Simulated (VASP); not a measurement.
# MoS₂: convergence, electric field gradients

MoS₂, P6_3/mmc (no. 194), 6 atoms in the cell. PBEsol, electric field gradients; PAW potentials Mo_sv, S (PBE set). VASP 6.6.1.

Wanted: Vzz within 0.2 V/Å²; asymmetry within 0.03.

POSCAR:
```
MoS2
1.0
    3.1690000000      0.0000000000      0.0000000000
   -1.5845000000      2.7444345046      0.0000000000
    0.0000000000      0.0000000000     12.3240000000
Mo S
2 4
Direct
    0.6666666667      0.3333333333      0.7500000000
    0.3333333333      0.6666666667      0.2500000000
    0.6666666667      0.3333333333      0.3770000000
    0.3333333333      0.6666666667      0.8770000000
    0.6666666667      0.3333333333      0.1230000000
    0.3333333333      0.6666666667      0.6230000000
```

The series start from ENCUT (eV): 400; k mesh: 11 × 11 × 3; EDIFF (eV): 1e-7; PREC: Accurate. Each series keeps the choices made before it, and each single choice may use up half of a tolerance.

## ENCUT (eV)

| ENCUT (eV) | Vzz, largest deviation (V/Å²) | Asymmetry, largest deviation | SCF iterations | Time (s) |
|---|---|---|---|---|
| 300 | 0.14 | 0.000 | 17 | 40 |
| 350 | 0.04 | 0.000 | 17 | 46 |
| 400 | 0.03 | 0.000 | 17 | 60 |
| 450 | 0.01 | 0.000 | 17 | 63 |
| 550 | 0.02 | 0.000 | 17 | 57 |
| 650 (reference) | 0.00 | 0.000 | 17 | 84 |

Chosen: 350, the loosest value from which every tighter one stays within half of the tolerance.

## k mesh

| k mesh | Vzz, largest deviation (V/Å²) | Asymmetry, largest deviation | SCF iterations | Time (s) |
|---|---|---|---|---|
| 5 × 5 × 2 | 1.12 | 0.000 | 17 | 15 |
| 6 × 6 × 2 | 0.59 | 0.000 | 17 | 22 |
| 8 × 8 × 2 | 0.02 | 0.000 | 17 | 31 |
| 9 × 9 × 2 | 0.02 | 0.000 | 17 | 31 |
| 11 × 11 × 3 | 0.00 | 0.000 | 17 | 46 |
| 14 × 14 × 3 | 0.00 | 0.000 | 17 | 52 |
| 17 × 17 × 4 (reference) | 0.00 | 0.000 | 17 | 82 |

Chosen: 8 × 8 × 2.

## EDIFF (eV)

| EDIFF (eV) | Vzz, largest deviation (V/Å²) | Asymmetry, largest deviation | SCF iterations | Time (s) |
|---|---|---|---|---|
| 0.0001 | 0.08 | 0.000 | 12 | 18 |
| 1e-5 | 0.03 | 0.000 | 14 | 20 |
| 1e-6 | 0.02 | 0.000 | 15 | 20 |
| 1e-7 | 0.00 | 0.000 | 17 | 31 |
| 1e-8 (reference) | 0.00 | 0.000 | 19 | 24 |

Chosen: 0.0001.

## PREC

| PREC | Vzz, largest deviation (V/Å²) | Asymmetry, largest deviation | SCF iterations | Time (s) |
|---|---|---|---|---|
| Accurate | 0.00 | 0.000 | 12 | 18 |
| Normal | 0.02 | 0.000 | 12 | 8.2 |

Chosen: Normal, the fastest of those that stay within half of the tolerance.

## All choices together

| Input | Vzz, largest deviation (V/Å²) | Asymmetry, largest deviation |
|---|---|---|
| defaults, on a 9 × 9 × 2 mesh (naive) | 2.99 | 0.023 |
| chosen settings | 0.05 | 0.000 |
| reference settings throughout | 0.00 | 0.000 |

The tolerance is met.

Values of the reference run: Vzz: -78.61, -78.61, -51.81, -51.81, -51.81, -51.81 V/A^2; Asymmetry: 0, 0, 0, 0, 0, 0.

## The input

INCAR:
```
GGA      = PS             # functional
PREC     = Normal         # precision mode
ENCUT    = 350            # plane-wave cutoff, eV
EDIFF    = 1E-4           # SCF threshold, eV
LREAL    = F              # projectors in reciprocal space
LASPH    = T              # aspherical terms in the spheres
ALGO     = Normal         # electronic algorithm
NELM     = 120            # most SCF steps
LWAVE    = F              # write WAVECAR
LCHARG   = F              # write CHGCAR
ISMEAR   = 0              # smearing method
SIGMA    = 0.02           # smearing width, eV
LEFG     = T            
QUAD_EFG = -22 -67.8    
KPAR     = 4             
```

KPOINTS:
```
Automatic mesh
0
Gamma
  8 8 2
  0 0 0
```

Commands:
```
cat potpaw_PBE.64/Mo_sv/POTCAR potpaw_PBE.64/S/POTCAR > POTCAR
mpirun -np 4 vasp_std > vasp.out
```

The chosen input took VASP 6.6.1 8.2 s on 4 cores (AMD EPYC 7R43 (Zen 3)), a shared host.

## An input that fails: threshold far too loose

It runs to its end, but against the unchanged starting input it is off by 0.38 V/Å² in the Vzz, 0.000 in the asymmetry.

Changes against the starting input:
```
- EDIFF = 1e-07
+ EDIFF = 0.01
```
